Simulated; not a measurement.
**ThS: single point, PBE (computed with an electronic-structure code, plane waves, PAW)**

```cif
data_structure
_symmetry_space_group_name_H-M 'Fm-3m'
_symmetry_Int_Tables_number 225
_cell_length_a 5.6820
_cell_length_b 5.6820
_cell_length_c 5.6820
_cell_angle_alpha 90.000
_cell_angle_beta 90.000
_cell_angle_gamma 90.000
_cell_volume 183.44
loop_
_atom_site_label
_atom_site_type_symbol
_atom_site_symmetry_multiplicity
_atom_site_Wyckoff_symbol
_atom_site_fract_x
_atom_site_fract_y
_atom_site_fract_z
_atom_site_occupancy
Th1 Th 4 b 0.50000 0.00000 0.00000 1
S1 S 4 a 0.00000 0.00000 0.00000 1
```

Command:

```bash
dft run input.yaml --threads 4 --pin off --max-ram 6144MiB --backend cpu --events-out ev --progress --plain --runs-dir out
```

The input:

```yaml
crystal:
  lattice:
    - [0.0, 2.8409996151, 2.8409996151]
    - [2.8409996151, 0.0, 2.8409996151]
    - [2.8409996151, 2.8409996151, 0.0]
  atoms:
    - { symbol: Th, position: [0.5, 0.5, 0.5] }
    - { symbol: S, position: [0.0, 0.0, 0.0] }
basis:
  ecutwfc: 420
  ecutrho_ratio: 4
kpoints:
  mp_grid: { grid: [8, 8, 8] }
hamiltonian:
  xc: pbe
scf:
  occupations: { method: gaussian, width: 0.05 }
output:
  forces: true
  stress: true
  eigenvalues: true
```

Output (shortened):

```
Engine: dft, aarch64-unknown-linux-gnu
Crystal: 2 atoms, lattice volume = 45.861 Å³
Basis set: ecut = 420 eV, 893 PW (Γ), exchange–correlation on 54×54×54 points (8 copies of the dense FFT grid, shifted against one another)
Bands: 13, of which v1, the nominal top of the filled ones, is band 9 counted from 1 (8 counted from 0)
Symmetry: 48 space group operations
Space group: Fm-3m (ITA 225), of the structure as read, at distance tolerance 3.6e-5 Å
k-points: 29 of 512
Initial wavefunctions: pseudopotential atomic-orbital guess
Functional: x = pbe(κ = 0.804, μ = 0.2195149727645171), c = pbe(β = 0.06672455060314922)
SCF iter   1: F=—  HF=-14139.413242 eV  |F-HF|=—  |Δ(HF+E_count)|=         —  Δρ=2.39e-3  dr2=1.15e-3  ethr=1.77e-3  ⟨swp⟩=4.8  Hψ=1940  notcnv=0
[…]
SCF iter   3: F=—  HF=-14139.412864 eV  |F-HF|=—  |Δ(HF+E_count)|=   3.99e-4  Δρ=2.40e-4  dr2=8.60e-6  ethr=1.74e-6  ⟨swp⟩=2.0  Hψ=528  notcnv=0
SCF iter   4: F=—  HF=-14139.412848 eV  |F-HF|=—  |Δ(HF+E_count)|=   1.67e-5  Δρ=8.95e-5  dr2=1.49e-6  ethr=4.78e-8  ⟨swp⟩=2.8  Hψ=609  notcnv=0
iter 5 did not close the SCF: its close was put off for the readings that it lacked (scf_convergence_deferred on its scf_iter line)
SCF iter   5: F=-14139.412849 eV  HF=-14139.412849 eV  |F-HF|=1.61e-8  |Δ(HF+E_count)|=   1.05e-6  Δρ=1.25e-5  dr2=3.50e-8  ethr=8.27e-9  ⟨swp⟩=2.9  Hψ=614  notcnv=0
SCF iter   6: F=-14139.412849 eV  HF=-14139.412849 eV  |F-HF|=3.64e-11  |Δ(HF+E_count)|=   2.16e-8  Δρ=1.97e-6  dr2=1.47e-9  ethr=1.94e-10  ⟨swp⟩=2.6  Hψ=1442  notcnv=0
SCF 1 converged in 6 iterations: F = -14139.412849 eV  dr2 = 1.47e-9
  greatest PAW one-centre occupation: 0.977 electrons in one spin orbital (limit 2), on the Th atom at site 0 (counted from 0), in its partial waves of l = 0
SCF converged after 6 iterations
Free energy (F): -14139.412849 eV
Harris-Foulkes:  -14139.412849 eV  (|F-HF|=3.64e-11)
Internal energy: -14139.408319 eV  (E = F + TS)
E sigma→0 (E₀):  -14139.410584 eV
Entropy (-TS):   -0.004530 eV (-2.265 meV/atom)
Fermi energy:    15.154337 eV
--- Forces (eV/Å), atoms counted from 1 ---
  atom   1  Th     0.00000000    -0.00000000     0.00000000
  atom   2  S     -0.00000000    -0.00000000     0.00000000
--- Stress (GPa, compression-positive) ---
        2.352395      -0.000000      -0.000000
       -0.000000       2.352395       0.000000
        0.000000      -0.000000       2.352395
  P = ⅓ Tr σ = 2.3524 GPa (23.524 kbar)
```

In short: gap on the mesh zero (metallic on this mesh); pressure 2.4 GPa.

Time: 0.95 s on 4 threads of Arm Neoverse N1, with other jobs on the host, peak memory 0.32 GiB.

Caveats: spin–orbit coupling is left out; the cell was built from a structure type's sites at the measured volume.
